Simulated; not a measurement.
## SiC with Sn replacing Si — Sn-119 Mössbauer parameters

Cell: a supercell of SiC (zinc blende type, F-43m) built from an entry of the Crystallography Open Database (COD), with the ions relaxed around the defect (PBE).

```cif
data_Si26SnC27
_symmetry_space_group_name_H-M 'F-43m'
_symmetry_Int_Tables_number 216
_cell_length_a 13.0740
_cell_length_b 13.0740
_cell_length_c 13.0740
_cell_angle_alpha 90.000
_cell_angle_beta 90.000
_cell_angle_gamma 90.000
loop_
_atom_site_label
_atom_site_type_symbol
_atom_site_symmetry_multiplicity
_atom_site_Wyckoff_symbol
_atom_site_fract_x
_atom_site_fract_y
_atom_site_fract_z
Sn Sn 4 a 0.0000 0.0000 0.0000
Si2 Si 48 h 0.1683 0.9994 0.1683
Si5 Si 16 e 0.3333 0.8333 0.1667
Si9 Si 16 e 0.6667 0.6667 0.3333
Si15 Si 24 f 0.5000 0.6667 0.5000
C28 C 16 e 0.0916 0.9084 0.0916
C29 C 24 g 0.2500 0.9165 0.2500
C33 C 48 h 0.5833 0.7502 0.4167
C41 C 16 e 0.4166 0.5834 0.4166
C54 C 4 c 0.7500 0.2500 0.7500
```

One atom of each set is listed; the run and its k-mesh use a cell of 54 atoms with edges of 9.24, 9.24, 9.24 Å.

Level of theory: DFT, r2SCAN, plane waves and PAW, scalar-relativistic, 500 eV cutoff, Γ-centred 3×3×3 k-points, Fermi–Dirac smearing 0.01 eV.

Isomer shifts (against SnO₂) follow from the electron density at the nucleus, δ = α(ρ − ρ₀), with α = 0.093 mm s⁻¹ a₀³ and ρ₀ = 183072.84 a₀⁻³ from a line fitted to 8 measured compounds at this level of theory (rms miss 0.14 mm/s). ΔE_Q = ½eQV_zz(1 + η²/3)^½ with Q = -0.132 b for the 23.9 keV state.

(1) Where do the absorption lines lie?

Results:

(1) Sn (1 atom a cell): δ = 1.21, |ΔE_Q| = 0.00 mm/s, a single line at 1.21 mm/s.

The defect repeats with the cell of 54 atoms, so it feels its images: sites between two images don't show the values beside a lone defect, and zeros or small values of η there can come from the images' arrangement. The relaxation keeps the site symmetry -43m of the start, so the impurity can't leave its site; a start off the site could end lower.

Hardware: 1 thread of Intel Xeon 6975P-C (Granite Rapids) (x86_64; 2 cores open to the job, memory cap 3.0 GiB, no GPU), a shared host with a load of 0.5 a core. Wall time 61 s, CPU time 61 s, peak memory 2.3 GiB.
